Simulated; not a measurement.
Two states of SrCrF₆

```yaml
crystal:
  lattice:
    - [3.62961, 2.09620, 2.33688]
    - [-3.62948, 2.09545, 2.33736]
    - [-0.00059, -4.19319, 2.33850]
  atoms:
    - { symbol: Sr, position: [0.49932, 0.49236, 0.52046] }
    - { symbol: F, position: [0.29017, 0.87916, 0.27974] }
    - { symbol: F, position: [0.23295, 0.23498, 0.87817] }
    - { symbol: F, position: [0.87478, 0.28391, 0.26753] }
    - { symbol: F, position: [0.71324, 0.14182, 0.74598] }
    - { symbol: F, position: [0.12749, 0.72287, 0.75825] }
    - { symbol: F, position: [0.72480, 0.74143, 0.12705] }
    - { symbol: Cr, position: [0.04165, 0.96919, 0.01240] }
```

The numbers come from plane-wave PAW DFT: r2SCAN, with U_eff = 6.24 eV on Cr d (all-electron-ortho-atomic projectors), 500 eV, 4×4×4 (shifted by 0.5, 0.5, 0.5 steps) k points, fermi-dirac occupations (width 0.1 eV). Nothing was relaxed. The cell carries a charge of +1 e on a uniform background.

State A: F4 up, F5 up, Cr8 up (collinear spin). State B: F4 down, F5 down, Cr8 up (collinear spin).

Question: Compare the two self-consistent states.

Answer: State B is lower by 5.9 meV an atom at zero smearing. So small a gap isn't resolved on this mesh where a state is a metal.

```
state  free energy (meV/atom)  largest moment in a small sphere (μB)  net moment (μB/cell)           gap on mesh (eV)  pressure (GPa)  largest force (eV/Å)
    A                     5.7                                   1.65                  2.95                       0.11             n/a                  3.38
    B                     0.0                                   1.71                  1.00  0.05 (under the smearing)             n/a                  3.56
```

Origin: a strained cell with displaced atoms, so it need not be a known compound. Caveats: another magnetic order, which this cell may not hold, can open a gap; the k mesh is coarse if the cell is a metal; atoms or cell far from equilibrium; charged cell with a uniform background; the gap is not wide against the smearing.

Timing: of two timed runs behind this (inputs of 8 atoms), the shorter took 1.7 min of wall time and the longer 2.6 min, on one thread (processor not recorded). The program was a development build.
